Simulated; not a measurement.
# WSTe: the cell at several levels of theory

An exercise on one series of results from a longer session: the logs are not shown, and one member is left open.

The runs shown are made with an electronic-structure code. PAW datasets, plane waves, zero pressure. Spin-unpolarised throughout. Whether this structure exists isn't addressed.

## The cell

The sheet's in-plane cell has a = 3.823 Å, b = 3.823 Å (γ = 120.0°), and its outermost atoms lie 3.73 Å apart along the normal. Near W stand 3 Te at 2.89 Å and 3 S at 2.89 Å; near S stand 3 W at 2.89 Å; near Te stand 3 W at 2.89 Å.

The structure in full:

```xyz
3
Lattice="3.8231 0.0000 0.0000 -1.9116 3.3109 0.0000 0.0000 0.0000 18.0000" Properties=species:S:1:pos:R:3 pbc="T T F"
W     0.0000    2.2073    9.0000
S     1.9116    1.1036   10.8664
Te    1.9116    1.1036    7.1336
```
Periodic in the plane only; c spans the vacuum.

The first run:

Contents of input.yaml:

```yaml
crystal:
  lattice:
    - [3.82312926, 0.0, 0.0]
    - [-1.91156463, 3.3109270611, 0.0]
    - [0.0, 0.0, 18.0]
  atoms:
    - { symbol: W, position: [0.3333333333, 0.6666666667, 0.5] }
    - { symbol: S, position: [0.6666666667, 0.3333333333, 0.60368942] }
    - { symbol: Te, position: [0.6666666667, 0.3333333333, 0.39631058] }
  periodic: [true, true, false]
kpoints:
  mp_grid: { grid: [12, 12, 1] }
hamiltonian:
  xc: pbe
scf:
  occupations: { method: fermi_dirac, width: 0.02 }
relax:
  f_tol: 0.005
  cell: {}
```

Steps of the session up to this table: Relaxation with PBE; Relaxation with r2SCAN; Relaxation with PBEsol; Relaxing with LDA; Relaxing with HSE06.

One table of the session follows, with a row left open; its other results are not shown here.

| level | a (Å) | area (Å²/atom) |
| --- | --- | --- |
| PBE | 3.368 | 3.274 |
| r2SCAN | 3.362 | 3.264 |
| PBEsol | ? | ? |
| LDA | 3.295 | 3.134 |
| HSE06 | 3.333 | 3.207 |

Q: Estimate the row for PBEsol from the others.

The run gave: a (Å): 3.316; area (Å²/atom): 3.175. In the column «a (Å)» it lies between LDA (3.295) and HSE06 (3.333).

In words: The first relaxation changed the area by -22.4 % from the start. LDA gives the smallest cell and PBE the largest; they differ by 4.5 % in area, a mean of 2.2 % in length. The meshes differ: PBE 12×12×1, r2SCAN 12×12×1, PBEsol 12×12×1, LDA 12×12×1, HSE06 6×6×1.

Limits of these values: Warnings in the runs' records: band table not solved further, slab cell height set.
